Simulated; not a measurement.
Two free-standing sheets computed with a PAW code: PtSe2 (1T monolayer, relaxed with r2SCAN, a = 3.703 Å); ZrS2 (1T monolayer, relaxed with r2SCAN, a = 3.693 Å). Levels count from the vacuum; they are Kohn-Sham or hybrid levels of free sheets, without interface dipoles, strain from stacking or quasiparticle shifts. The cells were built from prototypes, so some may not be known phases; no magnetic order is allowed.

| level | PtSe2 valence top (eV) | PtSe2 conduction bottom (eV) | ZrS2 valence top (eV) | ZrS2 conduction bottom (eV) |
| --- | --- | --- | --- | --- |
| r2SCAN | -5.96 | -4.37 | -6.82 | -5.23 |
| HSE06 | -6.13 | -4.19 | -7.13 | -5.06 |
| HSE06+SOC | -5.91 | -4.16 | -7.08 | -5.06 |
| PBE0 | -6.46 | -3.90 | -7.48 | -4.72 |

(1) Work out the band offsets of the pair with HSE06+SOC.

(2) Which type of alignment is that, and where do carriers collect?

(3) What is the lattice mismatch?

(4) Do the edges of ZrS2 straddle the water redox levels at pH 0, −4.44 and −5.67 eV?

Answers

(1) Valence offset: -5.91 − (-7.08) = 1.17 eV, with PtSe2 on top. Conduction offset: |-4.16 − (-5.06)| = 0.90 eV, with ZrS2 lower.

(2) Type II: holes collect in PtSe2 and electrons in ZrS2, across an interlayer gap of -5.06 − (-5.91) = 0.85 eV. All levels in the table give this type.

(3) (3.693 − 3.703)/3.703 = -0.3 %, small enough for a commensurate stack with little strain.

(4) The conduction bottom, -5.06 eV, lies 0.62 eV below H⁺/H₂, and the valence top, -7.08 eV, 1.41 eV below O₂/H₂O: no.

Only the levels marked +SOC include spin-orbit coupling.

Where an edge lies off the special points, it is a point of the mesh or the k point where a search put PBE's edge or least direct gap, reused for the other functionals, whose own edges may lie a little apart.

The meshes of the hybrids are coarse, so their gaps aren't converged to the digits shown.

For some runs the program warns that the potential is rough where the density is thin, which bears on empty states near the vacuum.

Time and hardware: 14 timed runs behind this (inputs of 3 atoms) needed 4.4 to 70 s of wall time each (median 18 s), on 2 threads of AMD EPYC 7R13 (Zen 3), plus one NVIDIA H100 GPU for 10 of the runs. Of these: PBE band structure (2 runs), 4.4 to 7.6 s each on 2 threads; r2SCAN single point (2 runs), 8.4 to 16 s each on 2 threads; PBE relaxation (2 runs), 6.7 to 20 s each on one NVIDIA H100 GPU, with 2 threads; HSE06 single point (2 runs), 27 to 66 s each on one NVIDIA H100 GPU, with 2 threads. The times give a sense of scale, and aren't a controlled comparison. The hosts were shared, and the program was a development build.
